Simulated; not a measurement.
An input:

```yaml
crystal:
  lattice:
    - [5.4480352545, 0.0, 0.0]
    - [0.0, 5.4480352545, 0.0]
    - [0.0, 0.0, 5.4480352545]
  atoms:
    - { symbol: Cd, position: [0.0, 1.0, 0.0] }
    - { symbol: Cd, position: [0.5, 0.5, 0.5] }
    - { symbol: Cd, position: [0.25, 0.0, 0.5] }
    - { symbol: Cd, position: [0.75, 0.0, 0.5] }
    - { symbol: Cd, position: [0.5, 0.25, 1.0] }
    - { symbol: Cd, position: [0.5, 0.75, 0.0] }
    - { symbol: Cd, position: [1.0, 0.5, 0.25] }
    - { symbol: Cd, position: [1.0, 0.5, 0.75] }
hamiltonian:
  xc: lda
  pseudopotentials:
    kind: paw
    paw:
      Cd: "pseudopotentials/Cd.paw"
basis:
  ecutwfc: 420
  fft_grid_basis: typed
kpoints:
  mp_grid: { grid: [6, 6, 6], shift: [0, 0, 0] }
magnetization:
  spin_polarized: false
scf:
  occupations: { method: fermi_dirac, width: 0.1 }
```

and its output:

```
Warning: the record states the generating functional pbe (its physics header spells it `PBE`), which answers neither for hamiltonian.xc's functional nor for the lda family's — results may be inconsistent (PPs are generated against a specific XC)
Engine: dft, x86_64-unknown-linux-gnu
Pseudopotentials: kind: paw
Pseudopotential: Cd, paw, valence charge 20, recommended cutoff 420 eV (normal) 
Functional definition: SPW92
  exchange = slater_x
  correlation = pw_c
Crystal: 8 atoms, lattice volume = 161.704 Å³
Basis set: ecut = 420 eV, 3119 PW (Γ)
Bands: 90, of which v1, the nominal top of the filled ones, is band 80 counted from 1 (79 counted from 0)
Symmetry: 48 space group operations
Space group: Pm-3n (ITA 223), of the structure as read, at distance tolerance 5.4e-5 Å
k-points: 20 of 216
Non-local potential: Cd, projectors of the file, l = 0: 3, l = 1: 2, l = 2: 2, l = 3: 1
PAW form: soft (Blöchl's): semilocal exchange-correlation on the pseudo side does not see the compensation charge
PAW frozen core: Cd, regenerated for the run's functional, and the local potential with it (the file was generated under x = pbe(κ = 0.804, μ = 0.2195149727645171), c = pbe(β = 0.06672455060314922))
PAW one-centre angular grid: Cd, 590 points (default); XC on 64 Gauss nodes
Initial density: superposition of atomic densities (neutral atoms: chi_scale 0, normalization atom), corrected by the library's trained network
Initial wavefunctions: pseudopotential atomic-orbital guess
Functional: x = slater, c = lda
SCF iter   1: F=—  HF=-64942.801575 eV  |F-HF|=—  |Δ(HF+E_count)|=         —  Δρ=1.03e-2  dr2=1.18e-1  ethr=1.77e-3  ⟨swp⟩=5.1  Hψ=5756  notcnv=0  defer=12
SCF iter   2: F=—  HF=-64942.765737 eV  |F-HF|=—  |Δ(HF+E_count)|=   3.58e-2  Δρ=3.35e-3  dr2=1.08e-2  ethr=7.38e-5  ⟨swp⟩=2.1  Hψ=3001  notcnv=0  defer=12
SCF iter   3: F=—  HF=-64942.762588 eV  |F-HF|=—  |Δ(HF+E_count)|=   3.15e-3  Δρ=1.05e-3  dr2=5.71e-4  ethr=6.72e-6  ⟨swp⟩=2.0  Hψ=2571  notcnv=0  defer=13
SCF iter   4: F=—  HF=-64942.762635 eV  |F-HF|=—  |Δ(HF+E_count)|=   4.71e-5  Δρ=1.14e-4  dr2=1.78e-5  ethr=3.57e-7  ⟨swp⟩=2.1  Hψ=2763  notcnv=0  defer=13
SCF iter   5: F=—  HF=-64942.762622 eV  |F-HF|=—  |Δ(HF+E_count)|=   1.28e-5  Δρ=3.12e-5  dr2=1.69e-6  ethr=1.11e-8  ⟨swp⟩=2.5  Hψ=3153  notcnv=0  defer=13
SCF iter   6: F=—  HF=-64942.762622 eV  |F-HF|=—  |Δ(HF+E_count)|=   2.59e-7  Δρ=1.35e-5  dr2=2.45e-7  ethr=1.05e-9  ⟨swp⟩=2.0  Hψ=3141  notcnv=0  defer=13
SCF iter   7: F=-64942.762622 eV  HF=-64942.762622 eV  |F-HF|=4.20e-9  |Δ(HF+E_count)|=   7.65e-8  Δρ=2.73e-6  dr2=1.28e-8  ethr=6.25e-11  ⟨swp⟩=2.9  Hψ=3628  notcnv=0
SCF 1 converged in 7 iterations: F = -64942.762622 eV  dr2 = 1.28e-8
SCF converged after 7 iterations
Free energy (F): -64942.762622 eV
Harris-Foulkes:  -64942.762622 eV  (|F-HF|=4.20e-9)
Internal energy: -64942.657676 eV  (E = F + TS)
E sigma→0 (E₀):  -64942.710149 eV
Entropy (-TS):   -0.104945 eV (-13.118 meV/atom)
Fermi energy:    15.457463 eV
--- Per-component energies (eV) ---
  E_band       = -3016.509314
  E_kinetic    = 4047.139024
  E_local      = -22631.845763  (includes V_loc(G=0)·N_el)
  E_nonlocal   = 314.772998
  E_hartree    = 10673.837946
  E_xc         = -1411.506338
  E_vxc        = -1780.711604  (∫ρ·V_xc dr)
  E_paw        = -31567.875032  (= ΣΔE_a)
  E_vpaw       = -4313.540088  (= ΣTr[D̂ρ^β])
  E_aug_tail   = 0.000092  (compensation charges beyond the density's cutoff)
  E_ewald      = -24373.313155
  E_core_change = 6.132551  (= ΣΔE_core)
  E_smearing   = -0.104945  (= −TS)
  E_closure    = 0.000000  (closes the sum)
  Σ components = -64942.762622   (vs F -64942.762622, Δ=0.00e0)
```

Timing: the run behind this (8 atoms in its input) took 9 s on 2 threads (processor not recorded). The program was a development build.
